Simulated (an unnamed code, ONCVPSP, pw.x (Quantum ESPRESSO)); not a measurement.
## Equation-of-state test of one ONCV potential (Cu)

ONCVPSP 4.0.1 input, shortened (lines: element, Z, core and valence counts, functional; n l f; lmax; l rc ep ncon nbas qcut; lloc lpopt rc5 dvloc0; l nproj debl; icmod fcfact rcfact), PBE, scalar-relativistic:

```
  Cu 29.00    3    4        4      upf
    1    0    2.00
    2    0    2.00
    2    1    6.00
    3    0    2.00
    3    1    6.00
    3    2   10.00
    4    0    1.00
    2
    0    1.00    0.00    3    6   12.10
    1    1.20    0.00    3    8   13.50
    2    1.55    0.00    5   10   11.20
    4    3    0.80    0.00
    0    2    2.60
    1    2    3.00
    2    2    1.90
    0    0.00    0.00
```

Atomic tests: cutoffs needed: 54 Ha and 62 Ha (the cutoffs (Ha) at which the residual kinetic energy of the hardest occupied pseudo-wave falls to 1 and 0.1 mHa per electron); ghost test: no bound ghost flagged; no localised positive-energy state flagged; configuration tests: 1 of 4 tests not solved or not reliable.

Crystal test: bcc Cu in pw.x 7.5, no spin, 16³ k-points, Fermi–Dirac smearing 0.01 Ry, cutoffs 145/580 Ry. The reference is all-electron LAPW (unnamed code) with the same functional, mesh and smearing; V0 and B0 come from Birch–Murnaghan fits to the pressures at five volumes. Errors are pseudo minus all-electron; Δ is the rms difference of the E(V) curves that follow from these fits, minima aligned, over ±6 % about the mean V0. Mesh and smearing are coarse, so the numbers serve the comparison and aren't converged zero-temperature values; the lattice is a test structure that the element need not adopt.

| V (Å³/atom) | P all-electron (GPa) | P pseudo (GPa) |
| --- | --- | --- |
| 11.418 | 7.97 | 6.76 |
| 11.719 | 3.63 | 1.16 |
| 12.019 | -0.10 | -3.66 |
| 12.319 | -3.30 | -7.71 |
| 12.620 | -6.04 | -11.14 |

All-electron: a0 = 2.885 Å (V0 = 12.01 Å³/atom), B0 = 138.4 GPa.

Pseudopotential: mean pressure error (GPa): -3.35; a0 (Å): 2.867; a0 error (%): -0.63; B0 error (%): +41.6; Δ (meV/atom): 8.3. This is a poor potential for the solid. Atomic configuration tests: 1 of 4 tests not solved or not reliable.

At the middle volume, how do free energy and pressure move when the wave cutoff is lowered (ecutrho kept at four times it)?

```csv
cutoff (Ry),shift of F (meV/atom),shift of P (GPa)
65,+25569.9,-1375.96
87,+2346.0,-226.90
116,+38.7,-5.88
```

The run at the middle volume (145 k-points, 12 iterations) took about 2.6 min on one core of a shared host (Intel(R) Xeon(R) Processor @ 2.60GHz, 24 threads, 32 GiB, load 10).
